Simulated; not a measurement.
**Run, MnAu2**

input.yaml

```yaml
crystal:
  lattice:
    - [5.368504, 0.0, 0.0]
    - [0.0, 5.368504, 0.0]
    - [0.0, 0.0, 3.501729]
  atoms:
    - { symbol: Mn, position: [0.0, 0.0, 0.0] }
    - { symbol: Mn, position: [0.5, 0.5, 0.5] }
    - { symbol: Au, position: [0.303, 0.303, 0.0] }
    - { symbol: Au, position: [0.197, 0.803, 0.5] }
    - { symbol: Au, position: [0.697, 0.697, 0.0] }
    - { symbol: Au, position: [0.803, 0.197, 0.5] }
  symmetry: { tolerance: 0.0003 }
kpoints:
  mp_grid: { grid: [5, 5, 7], shift: [0, 0, 0] }
  band_path:
    path:
      - [0.0, 0.0, 0.0]
      - [0.0, 0.5, 0.0]
      - [0.5, 0.5, 0.0]
      - [0.0, 0.0, 0.0]
      - [0.0, 0.0, 0.5]
      - [0.0, 0.5, 0.5]
      - [0.5, 0.5, 0.5]
      - [0.0, 0.0, 0.5]
      - [0.0, 0.5, 0.0]
      - [0.0, 0.5, 0.5]
      - [0.5, 0.5, 0.0]
    npoints: 6
magnetization:
  spin_polarized: false
scf:
  occupations: { method: methfessel_paxton, width: 0.0105 }
  lower_state_search: "off"
  max_iter: 200
hamiltonian:
  pseudopotentials: { kind: paw }
  xc: pbe
basis:
  ecutwfc: 420
  fft_grid_basis: typed
output:
  forces: true
  stress: true
  eigenvalues: true
  bader: true
  populations: true
  elf: true
  write_potential: true
  volumetric_format: npy
  dos:
    e_range: [-12, 8]
    de: 0.05
    projected: { site_lists: { Au: [Au], Mn: [Mn] } }
checkpoint:
  read: saved_state
```

The run starts from an earlier solution of this cell. 

Parts of the output:

```
Pseudopotentials: kind: paw
Pseudopotential: Mn, paw, valence charge 15, recommended cutoff 420 eV (normal), Mn.paw
Pseudopotential: Au, paw, valence charge 19, recommended cutoff 420 eV (normal), Au.paw
Functional definition: PBE
  exchange = pbe_x(kappa = kappa, mu = beta*pi^2/3)
  correlation = pbe_c(beta = beta)
Crystal: 6 atoms, lattice volume = 100.923 Å³
Basis set: ecut = 420 eV, 1955 PW (Γ), exchange–correlation on 72×72×48 points (8 copies of the dense FFT grid, shifted against one another)
Bands: 64, of which v1, the nominal top of the filled ones, is band 53 counted from 1 (52 counted from 0)
Symmetry: 16 space group operations
Space group: P42/mnm (ITA 136), of the structure as read, at distance tolerance 1.4e-3 Å
k-points: 24 of 175
Initial density: read from a saved state, or passed on in memory by an earlier SCF of this step, an earlier step, the calling program or the single point that the run made first
Functional: x = pbe(κ = 0.804, μ = 0.2195), c = pbe(β = 0.0667)
Free energy (F): -60387.0742 eV
Harris-Foulkes:  -60387.0742 eV  (|F-HF|=1.14e-8)
Internal energy: -60387.0744 eV  (E = F + TS)
E sigma→0 (E₀):  -60387.0743 eV
Entropy (-TS):   0.0001 eV (0.022 meV/atom)
Fermi energy:    17.8552 eV
--- Forces (eV/Å), atoms counted from 1 ---
  atom   1  Mn     0.0000     0.0000     0.0000
  atom   2  Mn     0.0000     0.0000     0.0000
  atom   3  Au    -0.6319    -0.6319     0.0000
  atom   4  Au     0.6319    -0.6319     0.0000
  atom   5  Au     0.6319     0.6319     0.0000
  atom   6  Au    -0.6319     0.6319     0.0000
--- Stress (GPa, compression-positive) ---
       29.6051       0.0000       0.0000
        0.0000      29.6051       0.0000
        0.0000       0.0000      37.8160
  P = ⅓ Tr σ = 32.3420 GPa (323.420 kbar)
--- Löwdin populations: 6 sites ---
  site symbol       q [e]
     0     Mn     15.0328
     1     Mn     15.0328
     2     Au     18.7543
     3     Au     18.7543
     4     Au     18.7543
     5     Au     18.7543
  spilling = 0.0087 (of n_electrons = 106.0000)
--- Bader charges: 6 sites ---
  site symbol  charge [e]  shift [e]
     0     Mn      0.6717     0.0059
     1     Mn      0.6717     0.0059
     2     Au     -0.3358     0.0029
     3     Au     -0.3358     0.0029
     4     Au     -0.3358     0.0029
     5     Au     -0.3358     0.0029
```

Origin: a known structure type with other elements, at an estimated volume, so it need not be a known compound. Caveats: no spin polarisation, so a magnetic state may lie lower; atoms or cell far from equilibrium.

Cost: the run behind this (6 atoms in its input) took 70 s of wall time on one thread (processor not recorded). The program was a development build.
